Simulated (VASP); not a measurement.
# CdSe (P6_3mc) in VASP: notebook

The runs below take CdSe through single point, with r2SCAN.

All numbers are computed with VASP 6.6.1; they aren't measurements. Logs are shortened: lines on timing, memory, paths and dates and some standing lists are left out, and cuts for length are marked.

**The experiment to reproduce.**

From a printed reference work, data compilation, for a bulk crystal of CdSe at 2 K: band gap 1.841 eV.

The results are compared with them further down.

## (1) The cell of the first run

The structure is hexagonal, space group P6_3mc (No. 186). The conventional cell has a = 4.341 Å, b = 4.341 Å, c = 7.075 Å, α = 90.00°, β = 90.00°, γ = 120.00°. Within 3.5 Å of Cd (site symmetry 3m) lie 4 Se at 2.66 Å. Se (site symmetry 3m) has 4 Cd at 2.66 Å within 3.5 Å.

## (2) Single point, r2SCAN (28.86 Å³/atom)

Input file POSCAR:

```
CdSe
1.0
    4.3406591141      0.0000000000      0.0000000000
   -2.1703295570      3.7591210620      0.0000000000
    0.0000000000      0.0000000000      7.0753531439
Cd Se
2 2
Direct
    0.3333333333      0.6666666667      0.0044682707
    0.6666666667      0.3333333333      0.5044682707
    0.3333333333      0.6666666667      0.3805317293
    0.6666666667      0.3333333333      0.8805317293
```

Input file INCAR.step1:

```
SYSTEM = CdSe
ALGO = Normal
EDIFF = 1E-4
ENCUT = 520
GGA = PE
ISMEAR = 0
LASPH = .TRUE.
LCHARG = .FALSE.
LREAL = .FALSE.
LWAVE = .TRUE.
NBANDS = 26
NELM = 100
PREC = Accurate
SIGMA = 0.05
```

Input file INCAR.step2:

```
SYSTEM = CdSe
ALGO = Normal
EDIFF = 1E-6
ENCUT = 520
ISIF = 2
ISMEAR = 0
ISTART = 1
LASPH = .TRUE.
LCHARG = .TRUE.
LELF = .TRUE.
LMIXTAU = .TRUE.
LREAL = .FALSE.
LVHAR = .TRUE.
LWAVE = .FALSE.
METAGGA = R2SCAN
NBANDS = 26
NELM = 100
PREC = Accurate
SIGMA = 0.05
```

Input file KPOINTS:

```
k-points
0
G
  10 10 6
  0 0 0
```

Potentials or basis: VASP PAW PBE potentials, release 64 (Cd, Se).

On the command line:

```console
$ cat potpaw_PBE.64/Cd/POTCAR potpaw_PBE.64/Se/POTCAR > POTCAR
$ cp INCAR.step1 INCAR
$ mpirun -np 1 vasp_std > vasp.out
$ cp INCAR.step2 INCAR
$ mpirun -np 1 vasp_std > vasp.out
```

OUTCAR:

```text
SYSTEM = CdSe
   EDIFF = 1E-6
   ENCUT = 520
   ISIF = 2
   ISMEAR = 0
   ISTART = 1
   LASPH = .TRUE.
   LREAL = .FALSE.
   METAGGA = R2SCAN
   NELM = 100
   PREC = Accurate

 ion  position               nearest neighbor table
   1  0.333  0.667  0.004-   4 2.66   4 2.66   4 2.66   3 2.66
   2  0.667  0.333  0.504-   3 2.66   3 2.66   3 2.66   4 2.66
   3  0.333  0.667  0.381-   2 2.66   2 2.66   2 2.66   1 2.66
   4  0.667  0.333  0.881-   1 2.66   1 2.66   1 2.66   2 2.66

  LATTYP: Found a hexagonal cell.
 ALAT       =     4.3406591141
 C/A-ratio  =     1.6300181511

  Lattice vectors:

 A1 = (   4.3406591141,   0.0000000000,   0.0000000000)
 A2 = (  -2.1703295570,   3.7591210620,   0.0000000000)
 A3 = (   0.0000000000,   0.0000000000,   7.0753531439)

Analysis of symmetry for initial positions (statically):
=====================================================================
 Subroutine PRICEL returns:
 Original cell was already a primitive cell.

 Routine SETGRP: Setting up the symmetry group for a
 hexagonal supercell.

 Subroutine GETGRP returns: Found 12 space group operations
 (whereof  6 operations were pure point group operations)
 out of a pool of 24 trial point group operations.

The static configuration has the point symmetry C_3v.
 The point group associated with its full space group is C_6v.

Analysis of symmetry for dynamics (positions and initial velocities):
=====================================================================
 Subroutine PRICEL returns:
 Original cell was already a primitive cell.

 Routine SETGRP: Setting up the symmetry group for a
 hexagonal supercell.

 Subroutine GETGRP returns: Found 12 space group operations
 (whereof  6 operations were pure point group operations)
 out of a pool of 24 trial point group operations.

The dynamic configuration has the point symmetry C_3v.
 The point group associated with its full space group is C_6v.

 Subroutine INISYM returns: Found 12 space group operations
 (whereof  6 operations are pure point group operations),
 and found     1 'primitive' translations

----------------------------------------------------------------------------------------

[... 91 lines left out ...]
   LNONCOLLINEAR =      F non collinear calculations
   LSORBIT =      F    spin-orbit coupling
   LASPH  =      T    aspherical Exc in radial PAW
   ENCUT  =  520.0 eV  38.22 Ry    6.18 a.u.   8.07  8.07 13.16*2*pi/ulx,y,z
   NELM   =    100;   NELMIN=  2; NELMDL=  0     # of ELM steps
   EDIFF  = 0.1E-05   stopping-criterion for ELM
   LREAL  =      F    real-space projection
   EDIFFG = 0.1E-04   stopping-criterion for IOM
   NSW    =      0    number of steps for IOM
   IBRION =     -1    ionic relax: 0-MD 1-quasi-New 2-CG
   NFREE  =      0    steps in history (QN), initial steepest desc. (CG)
   ISIF   =      2    stress and relaxation
   ISYM   =      2    0-nonsym 1-usesym 2-fastsym
   POTIM  = 0.5000    time-step for ionic-motion
   TEBEG  =    0.0;   TEEND  =   0.0 temperature during run
   PSTRESS=    0.0 pullay stress
   NELECT =      36.0000    total number of electrons
   NUPDOWN=      -1.0000    fix difference up-down
   EMIN   =  10.00;   EMAX   =-10.00  energy-range for DOS
   EFERMI =   0.00;   METHOD = LEGACY
   ISMEAR =     0;   SIGMA  =   0.05  broadening in eV -4-tet -1-fermi 0-gaus
   EFERMI_NEDOS =   21; number of points for ismear=-14 and -15
   IALGO  =     38    algorithm
   IMIX   =      4    mixing-type and parameters
     AMIX     =   0.40;   BMIX     =  1.00
     AMIX_MAG =   1.60;   BMIX_MAG =  1.00
  volume/ion in A,a.u.               =      28.86       194.77
  Fermi-wavevector in a.u.,A,eV,Ry     =   1.110143  2.097866 16.768060  1.232418
  Thomas-Fermi vector in A             =   2.246691
   LORBIT       =      0    0 simple, 1 ext, 2 COOP (PROOUT), +10 PAW based schemes
   METAGGA = R2SCAN    functional components
   LHFCALC =     F    Hartree Fock is set to
   AEXX    =    0.0000 exact exchange contribution
   IVDW    =     0    specifies the selected vdW correction
   LEPSILON=     F    determine dielectric tensor
   LRPA    =     F    only Hartree local field effects (RPA)
 non-spin polarized calculation
 Gauss-broadening in eV      SIGMA  =   0.05
  energy-cutoff  :      520.00
  volume of cell :      115.45
 maximum number of plane-waves:      3124
   NGX = 17   NGY = 17   NGZ = 27

 number of electron      35.9999987 magnetization

 Free energy of the ion-electron system (eV)
  ---------------------------------------------------
  ext. energy  EPLUGINS =         0.00000000
  ---------------------------------------------------
  free energy    TOTEN  =       -71.83299311 eV

  energy without entropy =      -71.83299311  energy(sigma->0) =      -71.83299311

 E-fermi :   0.7092     XC(G=0):  -9.2976

 val. band max:        0.4432746286   @ k =   0.0000   0.0000   0.0000
 cond. band min:       1.5387914776   @ k =   0.0000   0.0000   0.0000
 fundamental gap:      1.0955168490
 Fermi energy:         0.7091551357

 k-point     1 :       0.0000    0.0000    0.0000
  band No.  band energies     occupation
      1     -12.4350      2.00000
      2     -12.0725      2.00000
      3      -7.6311      2.00000
      4      -7.6257      2.00000
      5      -7.6257      2.00000
      6      -7.5573      2.00000
[... 685 lines left out ...]
     25       8.8391      0.00000
     26      10.0661      0.00000

 [... further k-points ...]

------------------------ aborting loop because EDIFF is reached ----------------------------------------

  FORCE on cell =-STRESS in cart. coord.  units (eV):
  Direction    XX          YY          ZZ          XY          YZ          ZX
  --------------------------------------------------------------------------------------
  -------------------------------------------------------------------------------------
  Total        0.1747513      0.1747513      0.1893178      0.0000000      0.0000000      0.0000000
  in kB        2.4251627      2.4251627      2.6273140      0.0000000      0.0000000      0.0000000
  external PRESSURE =       2.4925465 kB  Pullay stress =       0.0000000 kB

 VOLUME and BASIS-vectors are now :
 -----------------------------------------------------------------------------
  energy-cutoff  :      520.00
  volume of cell :      115.45
      direct lattice vectors                 reciprocal lattice vectors
     4.340659114  0.000000000  0.000000000     0.230379759  0.133009816  0.000000000
    -2.170329557  3.759121062  0.000000000     0.000000000  0.266019632  0.000000000
     0.000000000  0.000000000  7.075353144     0.000000000  0.000000000  0.141335702

 POSITION                                       TOTAL-FORCE (eV/Angst)
 -----------------------------------------------------------------------------------
     -0.00000      2.50608      0.03161        -0.000000      0.000000      0.002124
      2.17033      1.25304      3.56929         0.000000      0.000000      0.002124
     -0.00000      2.50608      2.69240        -0.000000      0.000000     -0.002124
      2.17033      1.25304      6.23007         0.000000     -0.000000     -0.002124
 -----------------------------------------------------------------------------------
    total drift:                               -0.000000      0.000000      0.002885

  FREE ENERGIE OF THE ION-ELECTRON SYSTEM (eV)
  ---------------------------------------------------
  free  energy   TOTEN  =       -71.8329931063 eV

  energy  without entropy=      -71.8329931063  energy(sigma->0) =      -71.83299311
```

OUTCAR.step1:

```text
SYSTEM = CdSe
   EDIFF = 1E-4
   ENCUT = 520
   GGA = PE
   ISMEAR = 0
   LASPH = .TRUE.
   LREAL = .FALSE.
   NELM = 100
[... 925 lines left out ...]
      2.17033      1.25304      3.56929        -0.000000      0.000000      0.003617
     -0.00000      2.50608      2.69240        -0.000000      0.000000     -0.003617
      2.17033      1.25304      6.23007         0.000000      0.000000     -0.003617
 -----------------------------------------------------------------------------------
    total drift:                               -0.000000     -0.000000      0.000109

  FREE ENERGIE OF THE ION-ELECTRON SYSTEM (eV)
  ---------------------------------------------------
  free  energy   TOTEN  =       -10.9734765424 eV

  energy  without entropy=      -10.9734765424  energy(sigma->0) =      -10.97347654
```

Wall time 6.3 min (1 thread of Intel Xeon 6975P-C (Granite Rapids), shared host); peak memory 0.33 GiB.

What came out:

- Free energy: -71.8330 eV
- Pressure: 0.2 GPa
- Band gap on the k mesh: 1.10 eV

Forces in eV/Å, atoms in the order of the input:
```
Cd   0.000  0.000  0.002
Cd   0.000  0.000  0.002
Se   0.000  0.000 -0.002
Se   0.000  0.000 -0.002
```

Levels at points of the mesh, in eV from the valence-band top:
| k point | band 15 | band 16 | band 17 | band 18 | band 19 | band 20 | band 21 | band 22 |
| --- | --- | --- | --- | --- | --- | --- | --- | --- |
| (0.00, 0.00, 0.00) | -0.74 | -0.04 | 0.00 | 0.00 | 1.10 | 2.63 | 6.38 | 6.38 |
| (0.50, 0.00, 0.00) | -2.58 | -1.80 | -1.28 | -0.73 | 3.63 | 3.71 | 5.10 | 6.55 |
| (0.00, 0.00, 0.50) | -0.38 | -0.38 | -0.38 | -0.38 | 2.78 | 2.78 | 6.27 | 6.27 |
| (0.50, 0.00, 0.50) | -1.31 | -1.31 | -1.31 | -1.31 | 3.33 | 3.33 | 5.27 | 5.27 |

Caveat: the PAW data sets were made with another functional, which shifts forces and pressure a little.

## (3) Single point, r2SCAN (30.02 Å³/atom)

This run uses another cell than the first one, of 30.02 Å³/atom.

Input file POSCAR:

```
CdSe
1.0
    4.3977796002      0.0000000000      0.0000000000
   -2.1988898001      3.8085888541      0.0000000000
    0.0000000000      0.0000000000      7.1684605731
Cd Se
2 2
Direct
    0.3333333333      0.6666666667      0.0044682707
    0.6666666667      0.3333333333      0.5044682707
    0.3333333333      0.6666666667      0.3805317293
    0.6666666667      0.3333333333      0.8805317293
```

Input file INCAR.step1:

```
PREC = Accurate
ENCUT = 520
ISMEAR = 0
SIGMA = 0.05
LREAL = F
LASPH = T
NELM = 60
NBANDS = 26
GGA = PE
ALGO = Normal
EDIFF = 1E-4
LWAVE = T
LCHARG = F
```

Input file INCAR.step2:

```
PREC = Accurate
ENCUT = 520
EDIFF = 1E-6
ISMEAR = 0
SIGMA = 0.05
LREAL = F
LASPH = T
NELM = 60
ALGO = Normal
ISIF = 2
LWAVE = F
LCHARG = F
METAGGA = R2SCAN
LMIXTAU = T
NBANDS = 26
ISTART = 1
```

Input file KPOINTS:

```
Automatic mesh
0
Gamma
  10 10 6
```

Potentials or basis: VASP PAW PBE potentials, release 64 (Cd, Se).

On the command line:

```console
$ cat potpaw_PBE.64/Cd/POTCAR potpaw_PBE.64/Se/POTCAR > POTCAR
$ cp INCAR.step1 INCAR
$ mpirun -np 1 vasp_std > vasp.out
$ cp INCAR.step2 INCAR
$ mpirun -np 1 vasp_std > vasp.out
```

OUTCAR:

```text
PREC = Accurate
   ENCUT = 520
   EDIFF = 1E-6
   ISMEAR = 0
   LREAL = F
   LASPH = T
   NELM = 60
   ISIF = 2
   METAGGA = R2SCAN
   ISTART = 1

 ion  position               nearest neighbor table
   1  0.333  0.667  0.004-   4 2.69   4 2.69   4 2.69   3 2.70
   2  0.667  0.333  0.504-   3 2.69   3 2.69   3 2.69   4 2.70
   3  0.333  0.667  0.381-   2 2.69   2 2.69   2 2.69   1 2.70
   4  0.667  0.333  0.881-   1 2.69   1 2.69   1 2.69   2 2.70

  LATTYP: Found a hexagonal cell.
 ALAT       =     4.3977796002
 C/A-ratio  =     1.6300181512

  Lattice vectors:

 A1 = (   4.3977796002,   0.0000000000,   0.0000000000)
 A2 = (  -2.1988898001,   3.8085888541,   0.0000000000)
 A3 = (   0.0000000000,   0.0000000000,   7.1684605731)

Analysis of symmetry for initial positions (statically):
=====================================================================
 Subroutine PRICEL returns:
 Original cell was already a primitive cell.

 Routine SETGRP: Setting up the symmetry group for a
 hexagonal supercell.

 Subroutine GETGRP returns: Found 12 space group operations
 (whereof  6 operations were pure point group operations)
 out of a pool of 24 trial point group operations.

The static configuration has the point symmetry C_3v.
 The point group associated with its full space group is C_6v.

Analysis of symmetry for dynamics (positions and initial velocities):
=====================================================================
 Subroutine PRICEL returns:
 Original cell was already a primitive cell.

 Routine SETGRP: Setting up the symmetry group for a
 hexagonal supercell.

 Subroutine GETGRP returns: Found 12 space group operations
 (whereof  6 operations were pure point group operations)
 out of a pool of 24 trial point group operations.

The dynamic configuration has the point symmetry C_3v.
 The point group associated with its full space group is C_6v.

 Subroutine INISYM returns: Found 12 space group operations
 (whereof  6 operations are pure point group operations),
[... 119 lines left out ...]
     AMIX     =   0.40;   BMIX     =  1.00
     AMIX_MAG =   1.60;   BMIX_MAG =  1.00
  volume/ion in A,a.u.               =      30.02       202.56
  Fermi-wavevector in a.u.,A,eV,Ry     =   1.095724  2.070618 16.335306  1.200611
  Thomas-Fermi vector in A             =   2.232053
   LORBIT       =      0    0 simple, 1 ext, 2 COOP (PROOUT), +10 PAW based schemes
   METAGGA = R2SCAN    functional components
   LHFCALC =     F    Hartree Fock is set to
   AEXX    =    0.0000 exact exchange contribution
   IVDW    =     0    specifies the selected vdW correction
   LEPSILON=     F    determine dielectric tensor
   LRPA    =     F    only Hartree local field effects (RPA)
 non-spin polarized calculation
 Gauss-broadening in eV      SIGMA  =   0.05
  energy-cutoff  :      520.00
  volume of cell :      120.07
 maximum number of plane-waves:      3273
 NGX is ok and might be reduce to    36

 number of electron      36.0000005 magnetization

 Free energy of the ion-electron system (eV)
  ---------------------------------------------------
  ext. energy  EPLUGINS =         0.00000000
  ---------------------------------------------------
  free energy    TOTEN  =       -71.81224174 eV

  energy without entropy =      -71.81224174  energy(sigma->0) =      -71.81224174

 E-fermi :   0.3884     XC(G=0):  -9.1128

 val. band max:        0.1499034658   @ k =   0.0000   0.0000   0.0000
 cond. band min:       1.1505096769   @ k =   0.0000   0.0000   0.0000
 fundamental gap:      1.0006062111
 Fermi energy:         0.3883545337

 k-point     1 :       0.0000    0.0000    0.0000
  band No.  band energies     occupation
      1     -12.5185      2.00000
      2     -12.1890      2.00000
      3      -7.8162      2.00000
      4      -7.8113      2.00000
      5      -7.8113      2.00000
      6      -7.7503      2.00000
[... 685 lines left out ...]
     25       8.4281      0.00000
     26       9.6052      0.00000

 [... further k-points ...]

------------------------ aborting loop because EDIFF is reached ----------------------------------------

  FORCE on cell =-STRESS in cart. coord.  units (eV):
  Direction    XX          YY          ZZ          XY          YZ          ZX
  --------------------------------------------------------------------------------------
  -------------------------------------------------------------------------------------
  Total       -1.2301908     -1.2301908     -1.2177841      0.0000000      0.0000000      0.0000000
  in kB      -16.4157075    -16.4157075    -16.2501516      0.0000000      0.0000000      0.0000000
  external PRESSURE =     -16.3605222 kB  Pullay stress =       0.0000000 kB

 VOLUME and BASIS-vectors are now :
 -----------------------------------------------------------------------------
  energy-cutoff  :      520.00
  volume of cell :      120.07
      direct lattice vectors                 reciprocal lattice vectors
     4.397779600  0.000000000  0.000000000     0.227387475  0.131282220  0.000000000
    -2.198889800  3.808588854  0.000000000     0.000000000  0.262564440  0.000000000
     0.000000000  0.000000000  7.168460573     0.000000000  0.000000000  0.139499965

 POSITION                                       TOTAL-FORCE (eV/Angst)
 -----------------------------------------------------------------------------------
     -0.00000      2.53906      0.03203         0.000000     -0.000000     -0.000573
      2.19889      1.26953      3.61626        -0.000000      0.000000     -0.000573
     -0.00000      2.53906      2.72783        -0.000000     -0.000000      0.000573
      2.19889      1.26953      6.31206        -0.000000      0.000000      0.000573
 -----------------------------------------------------------------------------------
    total drift:                               -0.000000     -0.000000      0.004326

  FREE ENERGIE OF THE ION-ELECTRON SYSTEM (eV)
  ---------------------------------------------------
  free  energy   TOTEN  =       -71.8122417449 eV

  energy  without entropy=      -71.8122417449  energy(sigma->0) =      -71.81224174
```

OUTCAR.step1:

```text
PREC = Accurate
   ENCUT = 520
   ISMEAR = 0
   LREAL = F
[... 928 lines left out ...]
     -0.00000      2.53906      0.03203        -0.000000     -0.000000      0.001224
      2.19889      1.26953      3.61626         0.000000     -0.000000      0.001224
     -0.00000      2.53906      2.72783         0.000000      0.000000     -0.001224
      2.19889      1.26953      6.31206        -0.000000     -0.000000     -0.001224
 -----------------------------------------------------------------------------------
    total drift:                               -0.000000     -0.000000      0.001272

  FREE ENERGIE OF THE ION-ELECTRON SYSTEM (eV)
  ---------------------------------------------------
  free  energy   TOTEN  =       -10.9958087200 eV

  energy  without entropy=      -10.9958087200  energy(sigma->0) =      -10.99580872
```

Wall time 10 min (1 thread of Intel Xeon 6975P-C (Granite Rapids), shared host); peak memory 0.37 GiB.

Results:

```yaml
Free_energy: -71.8122 eV
Pressure: -1.6 GPa
Band_gap_on_the_k_mesh: 1.00 eV
```

Levels at points of the mesh, in eV from the valence-band top:
| k point | band 16 | band 17 | band 18 | band 19 | band 20 | band 21 |
| --- | --- | --- | --- | --- | --- | --- |
| (0.00, 0.00, 0.00) | -0.04 | 0.00 | 0.00 | 1.00 | 2.58 | 6.37 |
| (0.50, 0.00, 0.00) | -1.68 | -1.19 | -0.68 | 3.53 | 3.70 | 5.10 |
| (0.00, 0.00, 0.50) | -0.36 | -0.36 | -0.36 | 2.69 | 2.69 | 6.20 |
| (0.50, 0.00, 0.50) | -1.22 | -1.21 | -1.21 | 3.30 | 3.30 | 5.25 |

Caveat: the PAW data sets were made with another functional, which shifts forces and pressure a little.

## (4) Comparison with measurements

Step 2. Measured gap of CdSe: 1.841 eV (2 K; a printed reference work, data compilation). This calculation gives 1.10 eV (-0.75 eV). Spin-orbit coupling on Cd, Se is left out. The value is that of r2SCAN, without temperature or zero-point motion.
